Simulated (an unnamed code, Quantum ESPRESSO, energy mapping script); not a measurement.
# BaMnO2 in the infinite layer structure: exchange couplings from total energies

Wanted: the magnetic order of BaMnO2 in the infinite layer structure, its couplings and an estimate of its ordering temperature, by PBE+U (4 eV), QE, PseudoDojo.

Calculated with Quantum ESPRESSO 7.5; PBE with U = 4 eV on Mn d, ortho-atomic projectors; plane waves, U on orthogonalised atomic orbitals unless named otherwise, collinear spin, no spin–orbit coupling.

### Step 1. The structure

The structure is tetragonal, space group P4/mmm (No. 123). The conventional cell has a = 4.130 Å, b = 4.130 Å, c = 3.715 Å, α = 90.00°, β = 90.00°, γ = 90.00°. Nearest to Ba lie 8 O at 2.78 Å. Nearest to Mn lie 4 O at 2.07 Å. Nearest to O lie 2 Mn at 2.07 Å and 4 Ba at 2.78 Å. infinite layer prototype, lattice guessed from radii. Farther neighbours and most contacts between anions are not listed.

This cell was built for the study (infinite layer prototype, lattice guessed from radii), not taken from an experiment; the compound need not form in this structure.

The cell was relaxed beforehand in the unnamed code under PBEsol with U = 4.2 eV on Mn d, ortho-atomic projectors, from parallel moments.

A Hubbard U penalises fractional filling of the shell. It raises the cost of virtual hops to the neighbours, so couplings that rest on such hops usually weaken. These runs use Quantum ESPRESSO.

### Step 2. Run 1 (parallel; cell A, 8 atoms)

Each cell gets its own parallel run on the same mesh, so that most of the mesh error cancels in the differences.

The potential files are PseudoDojo's for PBE; pw.x takes the functional from them. The tables below number the atoms in the order of the source structure, while pw.in lists the atoms with a U first.

pw.in reads:

```
&control
  calculation = 'scf'
  prefix = 'pw'
  outdir = './tmp/'
  pseudo_dir = './pseudo/'
  verbosity = 'low'
/
&system
  ibrav = 0
  nat = 8
  ntyp = 3
  ecutwfc = 84.0001
  ecutrho = 336
  nbnd = 55
  occupations = 'smearing'
  smearing = 'fd'
  degauss = 0.00367493
  nspin = 2
  starting_magnetization(1) = 0.3000
/
&electrons
  conv_thr = 2.0e-08
  electron_maxstep = 120
  mixing_beta = 0.3
  mixing_mode = 'plain'
/
ATOMIC_SPECIES
  Mn 54.9380 Mn.upf
  Ba 137.3270 Ba.upf
  O 15.9990 O.upf
CELL_PARAMETERS angstrom
  4.13014972 0.00000000 0.00000000
  0.00000000 4.13014972 3.71491834
  0.00000000 -4.13014972 3.71491834
ATOMIC_POSITIONS crystal
  Mn 0.00000000 0.00000000 0.00000000
  Mn 0.00000000 0.50000000 0.50000000
  Ba 0.50000000 0.50000000 0.00000000
  Ba 0.50000000 0.00000000 0.50000000
  O 0.50000000 0.00000000 0.00000000
  O 0.50000000 0.50000000 0.50000000
  O 0.00000000 0.25000000 0.75000000
  O 0.00000000 0.75000000 0.25000000
K_POINTS automatic
  7 6 6 0 0 0
HUBBARD {ortho-atomic}
U Mn-3d 4
```

Started as:

```
> OMP_NUM_THREADS=1 mpirun -n 8 pw.x -nk 8 -in pw.in > pw.out
```

Output:

```text
Program PWSCF v.7.5 starts
[...]
Message from routine set_cutoff:
     ecutrho < 4*ecutwfc, are you sure?
[...]
unit-cell volume          =     855.2783 (a.u.)^3
     number of atoms/cell      =            8
[...]
number of electrons       =        74.00
     number of Kohn-Sham states=           55
     kinetic-energy cutoff     =      84.0001  Ry
     charge density cutoff     =     336.0000  Ry
     scf convergence threshold =      2.0E-08
[...]
Exchange-correlation= PBE
[...]
Hubbard projectors: ortho-atomic
     Hubbard parameters of DFT+U (Dudarev formulation) in eV:
[...]
atomic species   magnetization
[...]
8 Sym. Ops., with inversion, found
[...]
number of k points=    52  Fermi-Dirac smearing, width (Ry)=  0.0037
[...]
Number of occupied Hubbard levels =   10.0000
     Atomic wfc used for Hubbard projectors are orthogonalized
[...]
iteration #  1     ecut=    84.00 Ry     beta= 0.30
[...]
Number of occupied Hubbard levels =   10.2154
     total energy              =    -680.22391348 Ry
     estimated scf accuracy    <       2.42840595 Ry
     total magnetization       =     9.99 Bohr mag/cell
     absolute magnetization    =     9.99 Bohr mag/cell
     iteration #  2     ecut=    84.00 Ry     beta= 0.30
[...]
total energy              =    -680.63730205 Ry
     estimated scf accuracy    <       0.12082321 Ry
     total magnetization       =     9.49 Bohr mag/cell
     absolute magnetization    =     9.63 Bohr mag/cell
     iteration #  3     ecut=    84.00 Ry     beta= 0.30
[...]
total energy              =    -680.64545942 Ry
     estimated scf accuracy    <       0.05346602 Ry
     total magnetization       =     9.44 Bohr mag/cell
     absolute magnetization    =     9.62 Bohr mag/cell
     iteration #  4     ecut=    84.00 Ry     beta= 0.30
[...]
total energy              =    -680.65070469 Ry
     estimated scf accuracy    <       0.00278043 Ry
     total magnetization       =     9.34 Bohr mag/cell
     absolute magnetization    =     9.60 Bohr mag/cell
     iteration #  5     ecut=    84.00 Ry     beta= 0.30
[...]
total energy              =    -680.65135093 Ry
     estimated scf accuracy    <       0.00114486 Ry
     total magnetization       =     9.28 Bohr mag/cell
     absolute magnetization    =     9.58 Bohr mag/cell
     iteration #  6     ecut=    84.00 Ry     beta= 0.30
[...]
total energy              =    -680.65153906 Ry
     estimated scf accuracy    <       0.00041279 Ry
     total magnetization       =     9.27 Bohr mag/cell
     absolute magnetization    =     9.58 Bohr mag/cell
     iteration #  7     ecut=    84.00 Ry     beta= 0.30
[...]
total energy              =    -680.65170541 Ry
     estimated scf accuracy    <       0.00011331 Ry
     total magnetization       =     9.24 Bohr mag/cell
     absolute magnetization    =     9.56 Bohr mag/cell
     iteration #  8     ecut=    84.00 Ry     beta= 0.30
[...]
total energy              =    -680.65173754 Ry
     estimated scf accuracy    <       0.00009618 Ry
     total magnetization       =     9.21 Bohr mag/cell
     absolute magnetization    =     9.55 Bohr mag/cell
     iteration #  9     ecut=    84.00 Ry     beta= 0.30
[...]
total energy              =    -680.65175654 Ry
     estimated scf accuracy    <       0.00003443 Ry
     total magnetization       =     9.20 Bohr mag/cell
     absolute magnetization    =     9.54 Bohr mag/cell
     iteration # 10     ecut=    84.00 Ry     beta= 0.30
[...]
total energy              =    -680.65174180 Ry
     estimated scf accuracy    <       0.00001098 Ry
     total magnetization       =     9.18 Bohr mag/cell
     absolute magnetization    =     9.53 Bohr mag/cell
     iteration # 11     ecut=    84.00 Ry     beta= 0.30
[...]
total energy              =    -680.65179818 Ry
     estimated scf accuracy    <       0.00000144 Ry
     total magnetization       =     9.13 Bohr mag/cell
     absolute magnetization    =     9.51 Bohr mag/cell
     iteration # 12     ecut=    84.00 Ry     beta= 0.30
[...]
total energy              =    -680.65180235 Ry
     estimated scf accuracy    <       0.00000020 Ry
     total magnetization       =     9.12 Bohr mag/cell
     absolute magnetization    =     9.50 Bohr mag/cell
     iteration # 13     ecut=    84.00 Ry     beta= 0.30
[...]
total energy              =    -680.65180258 Ry
     estimated scf accuracy    <       0.00000005 Ry
     total magnetization       =     9.12 Bohr mag/cell
     absolute magnetization    =     9.50 Bohr mag/cell
     iteration # 14     ecut=    84.00 Ry     beta= 0.30
[...]
Magnetic moment per site  (integrated on atomic sphere of radius R)
     atom   1 (R=0.206)  charge= 12.2260  magn=  3.8938
     atom   2 (R=0.206)  charge= 12.2260  magn=  3.8938
     atom   3 (R=0.277)  charge=  6.7367  magn=  0.0032
     atom   4 (R=0.277)  charge=  6.7367  magn=  0.0032
     atom   5 (R=0.206)  charge=  5.6078  magn= -0.0013
     atom   6 (R=0.206)  charge=  5.6078  magn= -0.0013
     atom   7 (R=0.206)  charge=  5.6078  magn=  0.0009
     atom   8 (R=0.206)  charge=  5.6078  magn=  0.0009
     End of self-consistent calculation
     =================== HUBBARD OCCUPATIONS ===================
     ------------------------ ATOM    1 ------------------------
     Tr[ns(  1)] (up, down, total) =   4.84760  0.39424  5.24184
     Atomic magnetic moment for atom   1 =   4.45335
     SPIN  1
     eigenvalues:
       0.900  0.956  0.997  0.997  0.998
     eigenvectors (columns):
      -0.006 -1.000 -0.000  0.000  0.000
      -0.000 -0.000  1.000  0.000  0.000
      -0.000 -0.000  0.000 -1.000  0.000
       1.000 -0.006  0.000 -0.000 -0.000
       0.000  0.000 -0.000  0.000  1.000
     occupation matrix ns (before diag.):
       0.956 -0.000 -0.000  0.000  0.000
      -0.000  0.997 -0.000  0.000  0.000
      -0.000 -0.000  0.997  0.000  0.000
       0.000  0.000  0.000  0.900 -0.000
[...]
SPIN  2
     eigenvalues:
[...]
eigenvectors (columns):
[...]
occupation matrix ns (before diag.):
[...]
------------------------ ATOM    2 ------------------------
     Tr[ns(  2)] (up, down, total) =   4.84760  0.39424  5.24184
     Atomic magnetic moment for atom   2 =   4.45336
     SPIN  1
     eigenvalues:
[...]
eigenvectors (columns):
[...]
occupation matrix ns (before diag.):
[...]
SPIN  2
     eigenvalues:
[...]
eigenvectors (columns):
[...]
occupation matrix ns (before diag.):
       0.099 -0.000 -0.000  0.000  0.000
      -0.000  0.041 -0.000  0.000  0.000
      -0.000 -0.000  0.041  0.000  0.000
       0.000  0.000  0.000  0.148 -0.000
       0.000  0.000  0.000 -0.000  0.065
     Number of occupied Hubbard levels =   10.4837
     Number of k-points >= 100: set verbosity='high' to print the bands.
     the Fermi energy is    11.2474 ev
!    total energy              =    -680.65180264 Ry
     estimated scf accuracy    <          8.6E-09 Ry
     smearing contrib. (-TS)   =      -0.00134583 Ry
     internal energy E=F+TS    =    -680.65045681 Ry
     The total energy is F=E-TS. E is the sum of the following terms:
     one-electron contribution =    -317.72318502 Ry
     hartree contribution      =     199.51225567 Ry
     xc contribution           =    -134.01852530 Ry
     ewald contribution        =    -428.56663005 Ry
     Hubbard energy            =       0.14562789 Ry
     total magnetization       =     9.12 Bohr mag/cell
     absolute magnetization    =     9.50 Bohr mag/cell
     convergence has been achieved in  14 iterations
=------------------------------------------------------------------------------=
   JOB DONE.
=------------------------------------------------------------------------------=
```

It took 2.5 min on 8 MPI ranks of Arm Neoverse V2, shared host; peak memory 2.4 GiB.

Spin moment in the sphere by atom:

```tsv
atom	spin moment in the sphere (μB)
Ba1	0.00
Ba2	0.00
Mn3	3.89
Mn4	3.89
O5	0.00
O6	0.00
O7	0.00
O8	0.00
```

The run ends ferromagnetic.

### Step 3. Run 2 (compensated +−; cell A, 8 atoms)

This order reverses 2 of the 2 neighbours at 3.71 Å, 2 of the 4 neighbours at 4.13 Å and 4 of the 8 neighbours at 5.55 Å, counted for an average magnetic atom.

pw.in, as its differences from that of step 2:

```diff
@@ -10,6 +10,6 @@
   nat = 8
-  ntyp = 3
+  ntyp = 4
   ecutwfc = 84.0001
   ecutrho = 336
-  nbnd = 55
+  nbnd = 50
   occupations = 'smearing'
@@ -19,2 +19,3 @@
   starting_magnetization(1) = 0.3000
+  starting_magnetization(2) = -0.3000
 /
@@ -27,3 +28,4 @@
 ATOMIC_SPECIES
-  Mn 54.9380 Mn.upf
+  Mn1 54.9380 Mn.upf
+  Mn2 54.9380 Mn.upf
   Ba 137.3270 Ba.upf
@@ -35,4 +37,4 @@
 ATOMIC_POSITIONS crystal
-  Mn 0.00000000 0.00000000 0.00000000
-  Mn 0.00000000 0.50000000 0.50000000
+  Mn1 0.00000000 0.00000000 0.00000000
+  Mn2 0.00000000 0.50000000 0.50000000
   Ba 0.50000000 0.50000000 0.00000000
@@ -46,2 +48,3 @@
 HUBBARD {ortho-atomic}
-U Mn-3d 4
+U Mn1-3d 4
+U Mn2-3d 4
```

Output:

```text
[banner, memory and clock lines left out]
Program PWSCF v.7.5 starts
[...]
Message from routine set_cutoff:
     ecutrho < 4*ecutwfc, are you sure?
[...]
unit-cell volume          =     855.2783 (a.u.)^3
     number of atoms/cell      =            8
[...]
number of electrons       =        74.00
     number of Kohn-Sham states=           50
     kinetic-energy cutoff     =      84.0001  Ry
     charge density cutoff     =     336.0000  Ry
     scf convergence threshold =      2.0E-08
[...]
Exchange-correlation= PBE
[...]
Hubbard projectors: ortho-atomic
     Hubbard parameters of DFT+U (Dudarev formulation) in eV:
[...]
atomic species   magnetization
[...]
8 Sym. Ops., with inversion, found
[...]
number of k points=    52  Fermi-Dirac smearing, width (Ry)=  0.0037
[...]
Number of occupied Hubbard levels =   10.0000
     Atomic wfc used for Hubbard projectors are orthogonalized
[...]
iteration #  1     ecut=    84.00 Ry     beta= 0.30
[...]
Number of occupied Hubbard levels =   10.2223
     total energy              =    -680.22408897 Ry
     estimated scf accuracy    <       2.43327962 Ry
     total magnetization       =    -0.00 Bohr mag/cell
     absolute magnetization    =     9.70 Bohr mag/cell
     iteration #  2     ecut=    84.00 Ry     beta= 0.30
[...]
total energy              =    -680.62771615 Ry
     estimated scf accuracy    <       0.12947350 Ry
     total magnetization       =    -0.00 Bohr mag/cell
     absolute magnetization    =     9.48 Bohr mag/cell
     iteration #  3     ecut=    84.00 Ry     beta= 0.30
[...]
total energy              =    -680.63562818 Ry
     estimated scf accuracy    <       0.05484190 Ry
     total magnetization       =    -0.00 Bohr mag/cell
     absolute magnetization    =     9.47 Bohr mag/cell
[...]
total energy              =    -680.64249123 Ry
[...]
iteration # 11     ecut=    84.00 Ry     beta= 0.30
[...]
total energy              =    -680.64249134 Ry
     estimated scf accuracy    <       0.00000013 Ry
     total magnetization       =     0.00 Bohr mag/cell
     absolute magnetization    =     9.52 Bohr mag/cell
     iteration # 12     ecut=    84.00 Ry     beta= 0.30
[...]
Magnetic moment per site  (integrated on atomic sphere of radius R)
     atom   1 (R=0.206)  charge= 12.2364  magn=  3.9525
     atom   2 (R=0.206)  charge= 12.2364  magn= -3.9525
     atom   3 (R=0.277)  charge=  6.7368  magn=  0.0000
[...]
atom   7 (R=0.206)  charge=  5.6138  magn= -0.0000
     atom   8 (R=0.206)  charge=  5.6138  magn= -0.0000
     End of self-consistent calculation
     =================== HUBBARD OCCUPATIONS ===================
     ------------------------ ATOM    1 ------------------------
     Tr[ns(  1)] (up, down, total) =   4.88628  0.34959  5.23587
     Atomic magnetic moment for atom   1 =   4.53669
     SPIN  1
     eigenvalues:
       0.948  0.949  0.996  0.996  0.997
     eigenvectors (columns):
      -0.359 -0.933  0.000 -0.000  0.000
      -0.000 -0.000 -0.000  1.000  0.000
[...]
occupation matrix ns (before diag.):
[...]
SPIN  2
     eigenvalues:
[...]
eigenvectors (columns):
[...]
occupation matrix ns (before diag.):
[...]
------------------------ ATOM    2 ------------------------
     Tr[ns(  2)] (up, down, total) =   0.34959  4.88628  5.23588
     Atomic magnetic moment for atom   2 =  -4.53669
     SPIN  1
     eigenvalues:
[...]
eigenvectors (columns):
[...]
occupation matrix ns (before diag.):
[...]
SPIN  2
     eigenvalues:
[...]
eigenvectors (columns):
[...]
occupation matrix ns (before diag.):
[...]
0.000  0.000  0.000  0.948 -0.000
       0.000  0.000  0.000 -0.000  0.997
     Number of occupied Hubbard levels =   10.4717
     Number of k-points >= 100: set verbosity='high' to print the bands.
     the Fermi energy is    11.2398 ev
!    total energy              =    -680.64249139 Ry
     estimated scf accuracy    <          8.1E-09 Ry
     smearing contrib. (-TS)   =      -0.00104499 Ry
     internal energy E=F+TS    =    -680.64144641 Ry
     The total energy is F=E-TS. E is the sum of the following terms:
     one-electron contribution =    -318.12904871 Ry
     hartree contribution      =     200.04354758 Ry
     xc contribution           =    -134.11381629 Ry
     ewald contribution        =    -428.56663005 Ry
     Hubbard energy            =       0.12450106 Ry
     total magnetization       =    -0.00 Bohr mag/cell
     absolute magnetization    =     9.52 Bohr mag/cell
     convergence has been achieved in  12 iterations
```

Run time: 1.9 min. Hardware: 8 MPI ranks; peak memory 2.3 GiB.

Spin moment in the sphere by atom:

```tsv
atom	spin moment in the sphere (μB)
Ba1	0.00
Ba2	0.00
Mn3	3.95
Mn4	-3.95
O5	0.02
O6	-0.02
O7	0.00
O8	0.00
```

The run ends antiferromagnetic, 62.32 meV a magnetic atom above the parallel order of its cell (energies taken at zero occupation width, not the printed F).

### Step 4. Run 3 (parallel; cell B, 8 atoms)

The parallel order again, as the reference for this cell.

This run holds the same structure in another cell (a 4.130 → 3.715 Å, b 5.555 → 4.130 Å, c 5.555 → 8.260 Å, α 96.1 → 90.0°).

pw.in reads:

```
&control
  calculation = 'scf'
  prefix = 'pw'
  outdir = './tmp/'
  pseudo_dir = './pseudo/'
  verbosity = 'low'
/
&system
  ibrav = 0
  nat = 8
  ntyp = 3
  ecutwfc = 84.0001
  ecutrho = 336
  nbnd = 55
  occupations = 'smearing'
  smearing = 'fd'
  degauss = 0.00367493
  nspin = 2
  starting_magnetization(1) = 0.3000
/
&electrons
  conv_thr = 2.0e-08
  electron_maxstep = 120
  mixing_beta = 0.3
  mixing_mode = 'plain'
/
ATOMIC_SPECIES
  Mn 54.9380 Mn.upf
  Ba 137.3270 Ba.upf
  O 15.9990 O.upf
CELL_PARAMETERS angstrom
  0.00000000 0.00000000 3.71491834
  4.13014972 0.00000000 0.00000000
  0.00000000 8.26029944 0.00000000
ATOMIC_POSITIONS crystal
  Mn 0.00000000 0.00000000 0.00000000
  Mn 0.00000000 0.00000000 0.50000000
  Ba 0.50000000 0.50000000 0.25000000
  Ba 0.50000000 0.50000000 0.75000000
  O 0.00000000 0.50000000 0.00000000
  O 0.00000000 0.50000000 0.50000000
  O 0.00000000 0.00000000 0.25000000
  O 0.00000000 0.00000000 0.75000000
K_POINTS automatic
  8 7 4 0 0 0
HUBBARD {ortho-atomic}
U Mn-3d 4
```

Output:

```text
[banner, memory and clock lines left out]
Program PWSCF v.7.5 starts
[...]
Message from routine set_cutoff:
     ecutrho < 4*ecutwfc, are you sure?
[...]
unit-cell volume          =     855.2783 (a.u.)^3
     number of atoms/cell      =            8
[...]
number of electrons       =        74.00
     number of Kohn-Sham states=           55
[...]
The total energy is F=E-TS. E is the sum of the following terms:
     one-electron contribution =    -317.72037339 Ry
     hartree contribution      =     199.50761741 Ry
     xc contribution           =    -134.01699402 Ry
     ewald contribution        =    -428.56663005 Ry
     Hubbard energy            =       0.14617052 Ry
     total magnetization       =     9.09 Bohr mag/cell
     absolute magnetization    =     9.49 Bohr mag/cell
     convergence has been achieved in  15 iterations
[key lines of the parts left out:]
!    total energy              =    -680.65155531 Ry
the Fermi energy is    11.2459 ev
```

Run time: 3.5 min. Hardware: 8 MPI ranks; peak memory 2.6 GiB.

The run ends ferromagnetic. For each magnetic atom its energy differs from the parallel run of the first cell by 1.68 meV, an error that one common reference would have brought in.

### Step 5. Order 4: compensated +−, cell B of 8 atoms

This order reverses 0 of the 2 neighbours at 3.71 Å, 2 of the 4 neighbours at 4.13 Å and 4 of the 8 neighbours at 5.55 Å, counted for an average magnetic atom.

pw.in, as its differences from that of step 4:

```diff
@@ -10,6 +10,6 @@
   nat = 8
-  ntyp = 3
+  ntyp = 4
   ecutwfc = 84.0001
   ecutrho = 336
-  nbnd = 55
+  nbnd = 50
   occupations = 'smearing'
@@ -19,2 +19,3 @@
   starting_magnetization(1) = 0.3000
+  starting_magnetization(2) = -0.3000
 /
@@ -27,3 +28,4 @@
 ATOMIC_SPECIES
-  Mn 54.9380 Mn.upf
+  Mn1 54.9380 Mn.upf
+  Mn2 54.9380 Mn.upf
   Ba 137.3270 Ba.upf
@@ -35,4 +37,4 @@
 ATOMIC_POSITIONS crystal
-  Mn 0.00000000 0.00000000 0.00000000
-  Mn 0.00000000 0.00000000 0.50000000
+  Mn1 0.00000000 0.00000000 0.00000000
+  Mn2 0.00000000 0.00000000 0.50000000
   Ba 0.50000000 0.50000000 0.25000000
@@ -46,2 +48,3 @@
 HUBBARD {ortho-atomic}
-U Mn-3d 4
+U Mn1-3d 4
+U Mn2-3d 4
```

Output:

```text
[banner, memory and clock lines left out]
Program PWSCF v.7.5 starts
[...]
Message from routine set_cutoff:
     ecutrho < 4*ecutwfc, are you sure?
[...]
unit-cell volume          =     855.2783 (a.u.)^3
     number of atoms/cell      =            8
[...]
number of electrons       =        74.00
     number of Kohn-Sham states=           50
[...]
The total energy is F=E-TS. E is the sum of the following terms:
     one-electron contribution =    -318.12197081 Ry
     hartree contribution      =     200.03311792 Ry
     xc contribution           =    -134.10922686 Ry
     ewald contribution        =    -428.56663005 Ry
     Hubbard energy            =       0.12638619 Ry
     total magnetization       =    -0.00 Bohr mag/cell
     absolute magnetization    =     9.58 Bohr mag/cell
     convergence has been achieved in  14 iterations
[key lines of the parts left out:]
!    total energy              =    -680.63950155 Ry
the Fermi energy is    11.1945 ev
```

The job ended after 2.9 min (8 MPI ranks; peak memory 2.5 GiB).

The run ends antiferromagnetic, 81.43 meV a magnetic atom above the parallel order of its cell (energies taken at zero occupation width, not the printed F).

(Part 1 of 2 ends here.)

[Logs and program files are shortened in this print: banners, set-up blocks, solver, clock and traceback lines can be left out without a mark of their own.]

[Logs are printed without paths, hosts, clocks, repeated set-up lines and the standing remarks that a program may print on its own settings, such as how far it seeks lower states.]

[Hosts, paths, dates, database ids (printed as entryN), source tags and the programs' standing remarks are cut or masked in the printed files.]

[Where a cell is said to come from a database of computed structures, the database is the Materials Project.]
